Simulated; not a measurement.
input.yaml

```yaml
crystal:
  lattice:
    - [14.0, 0.0, 0.0]
    - [0.0, 14.4, 0.0]
    - [0.0, 0.0, 14.8]
  atoms:
    - { symbol: P, position: [0.5, 0.5, 0.5], spin: 3.0 }
  symmetry: { detect: false, time_reversal: true }
hamiltonian:
  xc: rpbe
  pseudopotentials:
    kind: paw
    paw:
      P: "pseudopotentials/P.paw"
basis:
  ecutwfc: 420
  fft_grid_basis: typed
kpoints:
  mp_grid: { grid: [1, 1, 1], shift: [0, 0, 0] }
magnetization:
  spin_polarized: true
scf:
  occupations: { method: fermi_dirac, width: 0.01 }
output:
  write_density: true
  write_potential: true
  elf: true
  volumetric_format: npy
```

Output

```
Engine: dft, aarch64-unknown-linux-gnu
Pseudopotentials: kind: paw
Pseudopotential: P, paw, valence charge 5, recommended cutoff 420 eV (normal) 
Functional definition: RPBE
  parameter kappa = 0.804
  parameter beta = 0.06672455060314922
  exchange = rpbe_x(kappa = kappa, mu = beta*pi^2/3)
  correlation = pbe_c(beta = beta)
Crystal: 1 atoms, lattice volume = 2983.680 Å³
Basis set: ecut = 420 eV, 58327 PW (Γ)
Bands: 8, of which v1, the nominal top of the filled ones, is band 3 counted from 1 (2 counted from 0)
Symmetry: 1 space group operations
k-points: 1
Non-local potential: P, projectors of the file, l = 0: 2, l = 1: 2, l = 2: 2
PAW form: soft (Blöchl's): semilocal exchange-correlation on the pseudo side does not see the compensation charge
PAW frozen core: P, regenerated for the run's functional, and the local potential with it (the file was generated under x = pbe(κ = 0.804, μ = 0.2195149727645171), c = pbe(β = 0.06672455060314922))
PAW one-centre angular grid: P, 110 points (default); XC on 64 Gauss nodes
Initial density: superposition of atomic densities (neutral atoms: chi_scale 0, normalization atom)
Starting moments: Σ|m| = 3 μB on 1 of 1 site
Initial wavefunctions: pseudopotential atomic-orbital guess
Functional: x = rpbe, c = pbe(β = 0.06672455060314922)
iter 1 solved again at ethr=4.08e-4 eV; its pass at ethr=3.10e-3 eV (dr2=2.04e-2 eV) is discarded
SCF iter   1: F=—  HF=-755.786248 eV  |F-HF|=—  |Δ(HF+E_count)|=         —  Δρ=1.06e-3 (↑6.10e-4 ↓1.06e-3)  dr2=2.42e-2  dr2_m=1.81e-2  M=3.000 μB ∫|m|=3.000 μB  β_m=0.30  ethr=4.08e-4  ⟨swp⟩=1.0  Hψ=202  notcnv=0
eigensolver tolerance schedule calibrated: the retry pair's looser diagonalisation under-reported the residual by θ = 0.16 (0.18/decade); ethr = c·dr2/N_el runs at the constant in force after the calibration composes with the one it found (an armed cap, an earlier calibration), c = 3.1e-2
spin=Collinear: Resta preconditioning applied to the charge; magnetization (m = ρ↑ − ρ↓) channel mixes plain (no charge-response kernel on spin).
SCF iter   2: F=—  HF=-755.795734 eV  |F-HF|=—  |Δ(HF+E_count)|=   9.49e-3  Δρ=7.41e-4 (↑5.64e-4 ↓7.41e-4)  dr2=5.73e-3  dr2_m=1.13e-2  M=3.000 μB ∫|m|=3.000 μB  β_m=1.00  ethr=1.52e-4  ⟨swp⟩=2.5  Hψ=28  notcnv=0
spin-set hold released at iteration 2 (site moments show no strong build): the magnetisation degrees of freedom join the quasi-Newton model from the next iteration; the mixer history was kept
SCF iter   3: F=—  HF=-755.814916 eV  |F-HF|=—  |Δ(HF+E_count)|=   1.92e-2  Δρ=1.91e-4 (↑1.91e-4 ↓7.03e-5)  dr2=4.85e-4  dr2_m=4.45e-4  M=3.000 μB ∫|m|=3.000 μB  β_m=0.30  ethr=3.59e-5  ⟨swp⟩=6.5  Hψ=65  notcnv=0
SCF iter   4: F=—  HF=-755.816770 eV  |F-HF|=—  |Δ(HF+E_count)|=   1.85e-3  Δρ=1.17e-4 (↑1.17e-4 ↓2.61e-5)  dr2=8.69e-4  dr2_m=5.94e-5  M=3.000 μB ∫|m|=3.000 μB  β_m=0.56  ethr=3.04e-6  ⟨swp⟩=4.5  Hψ=43  notcnv=0
SCF iter   5: F=—  HF=-755.817061 eV  |F-HF|=—  |Δ(HF+E_count)|=   2.91e-4  Δρ=4.31e-6 (↑4.31e-6 ↓2.99e-6)  dr2=1.50e-6  dr2_m=2.17e-7  M=3.000 μB ∫|m|=3.000 μB  β_m=0.63  ethr=3.04e-6  ⟨swp⟩=3.5  Hψ=40  notcnv=0
SCF iter   6: F=—  HF=-755.817062 eV  |F-HF|=—  |Δ(HF+E_count)|=   3.98e-7  Δρ=1.09e-6 (↑1.09e-6 ↓5.46e-7)  dr2=1.81e-8  dr2_m=1.39e-8  M=3.000 μB ∫|m|=3.000 μB  β_m=0.80  ethr=6.27e-10  ⟨swp⟩=10.0  Hψ=143  notcnv=0
iter 7 met the thresholds in force, and the SCF goes on: an eigenvalue changes by 1.85 meV, over its tolerance of 0.50 meV (output.eigenvalues, Limitations)
SCF iter   7: F=-755.817062 eV  HF=-755.817062 eV  |F-HF|=1.19e-10  |Δ(HF+E_count)|=   1.20e-8  Δρ=1.30e-7 (↑1.30e-7 ↓4.71e-8)  dr2=9.65e-10  dr2_m=1.57e-10  M=3.000 μB ∫|m|=3.000 μB  β_m=0.75  ethr=1.13e-10  ⟨swp⟩=8.5  Hψ=82  notcnv=0
SCF iter   8: F=-755.817062 eV  HF=-755.817062 eV  |F-HF|=3.55e-11  |Δ(HF+E_count)|=  3.56e-10  Δρ=3.69e-8 (↑3.69e-8 ↓1.69e-8)  dr2=4.55e-11  dr2_m=1.12e-11  M=3.000 μB ∫|m|=3.000 μB  ethr=6.05e-12  ⟨swp⟩=3.5  Hψ=65  notcnv=0
SCF 1 converged in 8 iterations: F = -755.817062 eV  dr2 = 4.55e-11
iteration 8: the least curvature of the free energy that was read at this close is 0.661 (0.974 in the run's own bands): not negative
WARN: The output density's exchange-correlation potential varies sharply where the density is thin. Do not read a vacuum level from v_tot or v_xc, or from such a field of the output density. On a cell that repeats whose density bears no net charge and no dipole along the vacuum's axis use v_es (v_loc + v_h of the components); under efield.dipole_correction with no amplitude use v_es + v_field, which holds any external_charges[].barrier, or the levels of the report's work_function block, which leave it out; under a non-zero efield.amplitude the vacuum is tilted and has no level; on a cell that repeats and bears such a dipole with no correction it is tilted too, and efield.dipole_correction with no amplitude gives each side of its ramp a level where efield: is served; in a cell that repeats whose density bears a net charge (total_charge, or a fill off its count) it is curved and has none; of a slab under crystal.periodic whose density bears no net charge use v_es, which has a level on each side, short of where the two are joined; of another it falls or rises all the way out and has none; of a slab beside external_charges read slab_vacuum_level instead, which it has where they leave it neutral. The grid or the basis barely resolves most such structure, and the values can differ between equally converged runs; as a rule a tighter scf.convergence.dr2_threshold does not remove it. Where the density itself ripples (under the LDA too) a higher basis.ecutwfc lessens it. The files hold the spikes' plane waves up to the density's cutoff. Files: v_tot_of_output_density and the like, and their columns of v_z.tsv (output.write_potential); v_xc_of_output_density and the like, and their columns of v_comp_z.tsv (output.write_potential_components). Measured: with its Gaussian average of σ = 0.25 Å subtracted twice, the exchange-correlation potential is over 0.1 eV at 2393 of the grid points where the equally averaged density (valence and model cores) is under 1e-3 e/Å³, and 2.96 eV at the most among them, at an averaged density of 4.5e-4 e/Å³. The input density's (outcome.potential() and, of a run that writes arrays, v_tot and v_xc) is over 0.1 eV, so measured, at 2242 points of its own thin density, 2.96 eV at the most. See output.write_potential in the manual, Limitations
SCF converged after 8 iterations
an eigenvalue changed by more than its tolerance at an iteration that met the thresholds in force, so the SCF went on 1 time: the last check found none over its tolerance
Magnetization: 3.0000 μB (4.0000 up, 1.0000 down)
Absolute magnetization: 3.0003 μB (∫|ρ↑−ρ↓|, with the PAW one-centre terms)
Spin contamination: 0.0007 ħ² per cell (⟨S²⟩ above its minimum at these occupations)
Per-site moments (μB) at R_I (Å): [(2.9999930957797454, 5.775)]
Free energy (F): -755.817062 eV
Harris-Foulkes:  -755.817062 eV  (|F-HF|=3.55e-11)
Internal energy: -755.817062 eV  (E = F + TS)
E sigma→0 (E₀):  -755.817062 eV
Fermi energy:    -4.898359 eV
--- Per-component energies (eV) ---
  E_band       = -45.213526
  E_kinetic    = 65.695124
  E_local      = -296.386969  (includes V_loc(G=0)·N_el)
  E_nonlocal   = 33.698435
  E_hartree    = 107.691048
  E_xc         = -58.686925
  E_vxc        = -56.469089  (∫ρ·V_xc dr)
  E_paw        = -572.350584  (= ΣΔE_a)
  E_vpaw       = -7.133096  (= ΣTr[D̂ρ^β])
  E_aug_tail   = 0.000003  (compensation charges beyond the density's cutoff)
  E_ewald      = -35.446645
  E_core_change = -0.030550  (= ΣΔE_core)
  E_smearing   = -0.000000  (= −TS)
  E_closure    = 0.000000  (closes the sum)
  Σ components = -755.817062   (vs F -755.817062, Δ=0.00e0)
--- Band table (eV) ---
  k-point 0 ↑: bands = ["-14.7221", "-6.1986", "-6.1986", "-6.1986", "-0.5569", "0.3347", "0.3757", "0.4006"]
  k-point 0 ↓: bands = ["-11.8956", "-3.5981", "-3.5981", "-3.5981", "-0.0143", "0.6371", "0.7322", "0.7488"]
```

Launched by

```sh
dft run input.yaml --threads 4 --pin off --max-ram 8192MiB --backend cpu --events-out ev --progress --plain --runs-dir out
```

On 4 threads of Arm Neoverse V2 (shared host) this took about 9 s of wall time and 31 s of CPU time, with 1.5 GiB at the peak.
